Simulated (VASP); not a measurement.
# SnTe (Fm-3m) in VASP: further runs, part 2 of 2

VASP 6.6.1. Earlier steps stand in the parts before.

## Step 3: Single point, LDA

This run uses another cell than the first one, of 32.22 Å³/atom.

File INCAR:

```
  ALGO = Normal
  EDIFF = 1E-6
  ENCUT = 500
  GGA = CA
  GGA_COMPAT = F
  ISIF = 2
  ISMEAR = 0
  LASPH = T
  LCHARG = F
  LREAL = F
  LWAVE = F
  NBANDS = 17
  NELM = 120
  PREC = Accurate
  SIGMA = 0.01
```

File KPOINTS:

```
k-points
0
Gamma
  6 6 6
```

File POSCAR:

```
SnTe
1.0
    0.0000000000      3.1820485636      3.1820485636
    3.1820485636      0.0000000000      3.1820485636
    3.1820485636      3.1820485636      0.0000000000
Sn Te
1 1
Direct
    0.0000000000      0.0000000000      0.0000000000
    0.5000000000      0.5000000000      0.5000000000
```

Potentials or basis: VASP PAW LDA potentials, release 64 (Sn_d, Te).

On the command line:

```
cat potpaw_LDA.64/Sn_d/POTCAR potpaw_LDA.64/Te/POTCAR > POTCAR
mpirun -np 1 vasp_std > vasp.out
```

OUTCAR:

```text
EDIFF = 1E-6
   ENCUT = 500
   GGA = CA
   ISIF = 2
   ISMEAR = 0
   LASPH = T
   LREAL = F
   NELM = 120
   PREC = Accurate

 ion  position               nearest neighbor table
   1  0.000  0.000  0.000-   2 3.18   2 3.18   2 3.18   2 3.18   2 3.18   2 3.18
   2  0.500  0.500  0.500-   1 3.18   1 3.18   1 3.18   1 3.18   1 3.18   1 3.18

  LATTYP: Found a face centered cubic cell.
 ALAT       =     6.3640971272

  Lattice vectors:

 A1 = (   0.0000000000,   3.1820485636,   3.1820485636)
 A2 = (   3.1820485636,   0.0000000000,   3.1820485636)
 A3 = (   3.1820485636,   3.1820485636,   0.0000000000)

Analysis of symmetry for initial positions (statically):
=====================================================================
 Subroutine PRICEL returns:
 Original cell was already a primitive cell.

 Routine SETGRP: Setting up the symmetry group for a
 face centered cubic supercell.

 Subroutine GETGRP returns: Found 48 space group operations
 (whereof 48 operations were pure point group operations)
 out of a pool of 48 trial point group operations.

The static configuration has the point symmetry O_h .

Analysis of symmetry for dynamics (positions and initial velocities):
=====================================================================
 Subroutine PRICEL returns:
 Original cell was already a primitive cell.

 Routine SETGRP: Setting up the symmetry group for a
 face centered cubic supercell.

 Subroutine GETGRP returns: Found 48 space group operations
 (whereof 48 operations were pure point group operations)
 out of a pool of 48 trial point group operations.

The dynamic configuration has the point symmetry O_h .

 Subroutine INISYM returns: Found 48 space group operations
 (whereof 48 operations are pure point group operations),
[... 100 lines left out ...]
   EMIN   =  10.00;   EMAX   =-10.00  energy-range for DOS
   EFERMI =   0.00;   METHOD = LEGACY
   ISMEAR =     0;   SIGMA  =   0.01  broadening in eV -4-tet -1-fermi 0-gaus
   EFERMI_NEDOS =   21; number of points for ismear=-14 and -15
   IALGO  =     38    algorithm
   IMIX   =      4    mixing-type and parameters
     AMIX     =   0.40;   BMIX     =  1.00
     AMIX_MAG =   1.60;   BMIX_MAG =  1.00
  volume/ion in A,a.u.               =      32.22       217.43
  Fermi-wavevector in a.u.,A,eV,Ry     =   1.108412  2.094596 16.715818  1.228578
  Thomas-Fermi vector in A             =   2.244939
   LORBIT       =      0    0 simple, 1 ext, 2 COOP (PROOUT), +10 PAW based schemes
   GGA     = CA    functional components
   LHFCALC =     F    Hartree Fock is set to
   AEXX    =    0.0000 exact exchange contribution
   IVDW    =     0    specifies the selected vdW correction
   LEPSILON=     F    determine dielectric tensor
   LRPA    =     F    only Hartree local field effects (RPA)
 non-spin polarized calculation
 Gauss-broadening in eV      SIGMA  =   0.01
  energy-cutoff  :      500.00
  volume of cell :       64.44
 maximum number of plane-waves:      1660
 NGX is ok and might be reduce to    36

 number of electron      20.0000002 magnetization

 Free energy of the ion-electron system (eV)
  ---------------------------------------------------
  ext. energy  EPLUGINS =         0.00000000
  ---------------------------------------------------
  free energy    TOTEN  =        -8.80041119 eV

  energy without entropy =       -8.80040102  energy(sigma->0) =       -8.80040611

 E-fermi :   6.3460     XC(G=0):  -9.6142

 val. band max:        6.3286212765   @ k =   0.5000   0.0000   0.0000
 cond. band min:       6.3633969299   @ k =   0.5000   0.0000   0.0000
 fundamental gap:      0.0347756534
 Fermi energy:         6.3460091030

 k-point     1 :       0.0000    0.0000    0.0000
  band No.  band energies     occupation
      1     -15.4268      2.00000
      2     -15.4268      2.00000
      3     -15.4190      2.00000
      4     -15.4190      2.00000
      5     -15.4190      2.00000
      6      -6.2413      2.00000
[... 297 lines left out ...]
      4     -15.4126      2.00000
      5     -15.4092      2.00000
      6      -4.7024      2.00000
[... 9 lines left out ...]
     16      16.3217      0.00000
     17      17.4943      0.00000

------------------------ aborting loop because EDIFF is reached ----------------------------------------

  FORCE on cell =-STRESS in cart. coord.  units (eV):
  Direction    XX          YY          ZZ          XY          YZ          ZX
  --------------------------------------------------------------------------------------
  -------------------------------------------------------------------------------------
  Total       -1.1107686     -1.1107686     -1.1107686     -0.0000000      0.0000000      0.0000000
  in kB      -27.6174635    -27.6174635    -27.6174635     -0.0000000      0.0000000      0.0000000
  external PRESSURE =     -27.6174635 kB  Pullay stress =       0.0000000 kB

 VOLUME and BASIS-vectors are now :
 -----------------------------------------------------------------------------
  energy-cutoff  :      500.00
  volume of cell :       64.44
      direct lattice vectors                 reciprocal lattice vectors
     0.000000000  3.182048564  3.182048564    -0.157131480  0.157131480  0.157131480
     3.182048564  0.000000000  3.182048564     0.157131480 -0.157131480  0.157131480
     3.182048564  3.182048564  0.000000000     0.157131480  0.157131480 -0.157131480

 POSITION                                       TOTAL-FORCE (eV/Angst)
 -----------------------------------------------------------------------------------
      0.00000      0.00000      0.00000        -0.000000     -0.000000     -0.000000
      3.18205      3.18205      3.18205         0.000000      0.000000      0.000000
 -----------------------------------------------------------------------------------
    total drift:                               -0.000000      0.000000      0.000000

  FREE ENERGIE OF THE ION-ELECTRON SYSTEM (eV)
  ---------------------------------------------------
  free  energy   TOTEN  =        -8.8004111881 eV

  energy  without entropy=       -8.8004010249  energy(sigma->0) =       -8.80040611
```

OSZICAR:

```text
N       E                     dE             d eps       ncg     rms          rms(c)
DAV:   1     0.123438222555E+03    0.12344E+03   -0.93551E+03   544   0.130E+03
DAV:   2     0.243634260856E+01   -0.12100E+03   -0.11753E+03   576   0.315E+02
DAV:   3    -0.854844079215E+01   -0.10985E+02   -0.10932E+02   684   0.883E+01
DAV:   4    -0.886017538038E+01   -0.31173E+00   -0.31159E+00   651   0.156E+01
DAV:   5    -0.887343266408E+01   -0.13257E-01   -0.13256E-01   780   0.313E+00    0.435E+00
DAV:   6    -0.880510877254E+01    0.68324E-01   -0.15419E-01   725   0.251E+00    0.313E+00
DAV:   7    -0.880117628756E+01    0.39325E-02   -0.41892E-02   708   0.106E+00    0.971E-01
DAV:   8    -0.880041126955E+01    0.76502E-03   -0.45268E-03   680   0.532E-01    0.201E-01
DAV:   9    -0.880041103400E+01    0.23556E-06   -0.31775E-04   700   0.116E-01    0.642E-02
DAV:  10    -0.880041023317E+01    0.80083E-06   -0.15738E-05   727   0.252E-02    0.264E-02
DAV:  11    -0.880041125802E+01   -0.10249E-05   -0.35636E-06   640   0.118E-02    0.541E-03
DAV:  12    -0.880041118811E+01    0.69915E-07   -0.33700E-07   365   0.418E-03
   1 F= -.88004112E+01 E0= -.88004061E+01  d E =-.101632E-04
```

stdout:

```text
POSCAR found type information on POSCAR SnTe
 POSCAR found :  2 types and       2 ions
 scaLAPACK will be used
 LDA part: xc-table for (Slater(with rela. corr.)+CA(PZ))
 , standard interpolation
 POSCAR, INCAR and KPOINTS ok, starting setup
 FFT: planning ... GRIDC
 FFT: planning ... GRID_SOFT
 FFT: planning ... GRID
 WAVECAR not read
 entering main loop
```

Wall time 15 s (1 thread of AMD EPYC 7R13 (Zen 3), shared host); peak memory 0.14 GiB.

Results:

```yaml
Free_energy: -8.8004 eV
Pressure: -2.8 GPa
Band_gap_on_the_k_mesh: 0.03 eV
```

Caveat: semilocal functionals underestimate gaps, and a narrow one can read as zero; spin-orbit coupling is left out, which moves the levels of the heavy elements. A k mesh can miss the band edges.

## Step 4: Single point, LDA

This run uses another cell than the first one, of 33.16 Å³/atom.

File INCAR:

```
PREC     = Accurate       # precision mode
ENCUT    = 500            # plane-wave cutoff, eV
EDIFF    = 1E-6           # SCF threshold, eV
ISMEAR   = 0              # smearing method
SIGMA    = 0.01           # smearing width, eV
LREAL    = False          # projectors in reciprocal space
LASPH    = True           # aspherical terms in the spheres
NELM     = 120            # most SCF steps
ALGO     = Normal         # electronic algorithm
ISIF     = 2              # what is computed and relaxed
LWAVE    = False          # write WAVECAR
LCHARG   = False          # write CHGCAR
GGA      = CA             # functional
NBANDS   = 17             # bands
GGA_COMPAT= False
```

File KPOINTS:

```
regular mesh
0
Gamma
  6 6 6
```

File POSCAR:

```
SnTe
1.0
    0.0000000000      3.2126470615      3.2126470615
    3.2126470615      0.0000000000      3.2126470615
    3.2126470615      3.2126470615      0.0000000000
Sn Te
1 1
Direct
    0.0000000000      0.0000000000      0.0000000000
    0.5000000000      0.5000000000      0.5000000000
```

On the command line:

```
cat potpaw_LDA.64/Sn_d/POTCAR potpaw_LDA.64/Te/POTCAR > POTCAR
mpirun -np 1 vasp_std > vasp.out
```

It took 15 s on 1 thread of AMD EPYC 7R13 (Zen 3), shared host; peak memory 0.15 GiB.

Results (log left out):

| Item | Value |
| --- | --- |
| Free energy | -8.7636 eV |
| Pressure | -3.6 GPa |
| Band gap on the k mesh | 0.04 eV |

Levels at points of the mesh, in eV from the valence-band top:
```
           k point  band 6  band 7  band 8  band 9  band 10  band 11  band 12  band 13  band 14  band 15
(0.00, 0.00, 0.00)  -12.34   -4.95   -1.90   -1.90    -1.90     3.22     3.22     3.22     4.93     4.93
(0.50, 0.00, 0.00)  -11.20   -8.03   -1.57   -1.57     0.00     0.04     0.48     0.48     7.64     8.55
(0.50, 0.50, 0.00)  -10.96   -6.45   -5.10   -3.39    -3.39     2.45     4.63     4.63     5.93     8.95
```

Caveat: the cell stands under tension; semilocal functionals underestimate gaps, and a narrow one can read as zero; spin-orbit coupling is left out, which moves the levels of the heavy elements.

## Step 5: Overview

| cell | gap on the mesh (eV) | pressure (GPa) |
| --- | --- | --- |
| a = 4.411 Å, angles 60.0°, 2 atoms | 0.21 | 0.0 |
| a = 4.500 Å, angles 60.0°, 2 atoms | 0.03 | -2.8 |
| a = 4.543 Å, angles 60.0°, 2 atoms | 0.04 | -3.6 |

Alike in all rows: task single point; level LDA; potentials or basis VASP PAW LDA potentials, release 64 (Sn_d, Te); no spin polarisation; k mesh 6 × 6 × 6; cutoff (eV) 500; smearing gaussian 0.01 eV.

Caveats: semilocal functionals underestimate gaps, and a narrow one can read as zero; spin-orbit coupling is left out, which moves the levels of the heavy elements; the cell stands under tension (at least some runs).

Total energies depend on the potentials used, so only differences within one code and one set of settings carry meaning.

## Step 6: How close it comes

Step 2. A measured gap of SnTe is 0.18 eV (direct; 300 K; a printed reference work, textbook); the calculated 0.21 eV misses it by +0.03 eV. Spin-orbit coupling on Sn, Te is left out. The value is that of LDA on a finite k mesh, which can miss the band edges, without temperature or zero-point motion.
